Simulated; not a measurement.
Computed with DFT PBE, scalar-relativistic, plane waves, PAW. Settings: cutoff 420 eV, Γ-centred meshes spaced at most about 0.3 Å⁻¹, and about 0.25 Å⁻¹ or finer for metals (2π included), Gaussian smearing. No spin polarisation.

Each guess is relaxed in cell and atoms at zero pressure, on a coarse mesh first where it starts far from rest and then on a converged one. The steps can't lower the symmetry of the start, but it can rise. Energies are static (0 K, no zero-point motion).

Two unrelaxed guesses for Hg₃P₂:

A.

```xyz
5
Lattice="3.3716 1.9466 2.7062 -3.3716 1.9466 2.7062 0.0000 -3.8932 2.7062" Properties=species:S:1:pos:R:3 pbc="T T T"
Hg    0.8429   -1.4600    4.0593
Hg    0.8429    1.4599    4.0593
Hg   -1.6858    0.0000    4.0593
P     0.0000    0.0000    2.0296
P     0.0000    0.0000    6.0889
```

B.

```xyz
5
Lattice="4.4573 0.0000 0.0000 0.0000 5.4834 0.0000 0.0000 0.0000 6.6103" Properties=species:S:1:pos:R:3 pbc="T T T"
Hg    0.0000    0.0000    3.3052
Hg    2.2287    0.0000    0.0000
Hg    0.0000    0.0000    0.0000
P     2.2287    2.7417    3.3052
P     2.2287    0.0000    3.3052
```

Question: Which guess leads to the lower structure, and by how much?

Answer: A ends lower, by 0.33 eV/atom. A: R32 at 21.3 Å³/atom → R-3m at 32.7 Å³/atom; B: Pmmm at 32.3 Å³/atom → Pmmm at 31.1 Å³/atom. Counting P atoms around Hg (those within 1.25 times the shortest such distance or 1.15 times the sum of covalent radii; a plus sign parts nearer from farther groups; the shortest distance is added where it is long for a bond; a slash parts the counts of unlike sites), the end of A has Hg 2 and the end of B has Hg 2/2+4 from 3.2 Å/4+8 from 4.2 Å. The end of B holds P–P chains (shortest 2.18 Å); in the end of A the shortest P–P distance is 4.31 Å. End of A. Conventional cell: a = 7.237 Å, c = 10.798 Å. Around Hg lie 2 P at 2.45 Å; P is surrounded by 3 Hg at 2.45 Å. End of B. Conventional cell: a = 4.369 Å, b = 5.599 Å, c = 6.347 Å. Around Hg on its first site lie 2 P at 2.80 Å, 2 Hg at 3.17 Å and 4 P at 3.55 Å; around Hg on its second site lie 2 Hg at 2.80 Å and 2 P at 3.17 Å; P on its first site is surrounded by 2 P at 2.18 Å and 4 Hg at 3.55 Å; 2 more sites not described.

Cells without such a test can be saddle points. Shaken at random and relaxed again, the end of A came back. Even the lowest of the cells shown lies +0.08 eV/atom against the elements. Weakly bound directions are ill-defined at this level, which has no dispersion term (R-3m), and this can change margins and order among such cells. Spin–orbit coupling, which can matter for Hg, is left out. Some structure types and database cells were kept out of the candidates from the start, so a known form may be missing.
